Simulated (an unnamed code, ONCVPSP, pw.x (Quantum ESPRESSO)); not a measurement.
## What a changed setting does to a pw.x run (diamond W)

Potential: optimised norm-conserving Vanderbilt (ONCV), ONCVPSP 4.0.1.1 (patched build), PBEsol; core [Kr] 4d10 4f14, reference 5s2 5p6 5d4.5 6s1.5; waves: 5s+6s: rc 1.75 bohr, ncon 5, nbas 8, qcut 5.7 1/bohr, 2 projectors; 5p: rc 1.95 bohr, ncon 4, nbas 7, qcut 8.7 1/bohr, 2 projectors, debl 1 Ha; 5d: rc 2.55 bohr, ncon 5, nbas 10, qcut 6.1 1/bohr, 2 projectors, debl 3.3 Ha; local part: polynomial inside 1.50 bohr (lpopt 5, dvloc0 2 Ha); core correction: Teter function, parameters optimised by the program. In the p channel the program set the typed energies aside and used -1.554, 0.250 Ha.

The reference run (k-mesh 8³, cutoffs 125/500 Ry, Fermi–Dirac 0.01 Ry, mixing_beta 0.4, conv_thr 1e-9, no spin) gives -1.55 GPa at 23.915 Å³/atom, where all-electron LAPW gives -0.12 GPa. This run, with its own iteration cap, changes smearing to fermi, a wrong or extreme entry chosen on purpose.

```
&control
  calculation='scf', prefix='x', pseudo_dir='./', outdir='./tmp', tstress=.true., disk_io='none'
/
&system
  ibrav=0, nat=2, ntyp=1, ecutwfc=125, ecutrho=500, nbnd=23,
  occupations='smearing', smearing='fermi', degauss=0.01
/
&electrons
  conv_thr=1e-09, mixing_beta=0.4, electron_maxstep=70
/
ATOMIC_SPECIES
W 1.0 W.UPF
CELL_PARAMETERS angstrom
  0.00000000 2.88108980 2.88108980
  2.88108980 0.00000000 2.88108980
  2.88108980 2.88108980 0.00000000
ATOMIC_POSITIONS crystal
W 0.0000 0.0000 0.0000
W 0.2500 0.2500 0.2500
K_POINTS automatic
8 8 8 0 0 0
```

```bash
pw.x < W.scf.in > W.scf.out
```

Problem. How does the run end?

Solution. It stops with "set_occupations: smearing fermi unknown".

```
Error in routine  set_occupations (1):
      smearing fermi unknown
```

The run took about 0.5 s on one core of a shared host (AMD EPYC 9R45, 192 threads, 1484 GiB, load 57).

The version of Quantum ESPRESSO was 7.5.
